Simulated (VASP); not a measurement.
Crystal: GaF.

```
Ga F
1.0
     0.00000    2.57696    2.57696
     2.57696    0.00000    2.57696
     2.57696    2.57696    0.00000
Ga F
1 1
Direct
  0.25000 0.25000 0.25000
  0.00000 0.00000 0.00000
```

The cell was built by a generator and needn't be a form met in nature.

Base run:

```yaml
Program: VASP 6.6.1
Functional: TB-mBJ
Potentials_or_basis: VASP PAW PBE potentials, release 64 (Ga_d, F)
Cutoff: 520 eV
k_mesh: 9 × 9 × 9
Occupations: fermi-dirac, width 0.05 eV
Spin: no spin polarisation
```

Its results: band gap on the k mesh 1.08 eV, direct.

The run is repeated on the same cell with these changes: functional from TB-mBJ to MS2. What comes out?

Band gap on the k mesh 0.96 eV, direct.

Caveats: the mesh misses the band edges, which the band path finds closer together.

Not every run made on this cell is shown here.

Wall time of the runs with 2 atoms in the input: TB-mBJ band structure, 74 s; MS2 band structure, 3.3 min. They ran on one MPI rank of Intel Xeon 6975P-C (Granite Rapids). Each time covers all that its run computed. The hosts were shared, so the times are rough.
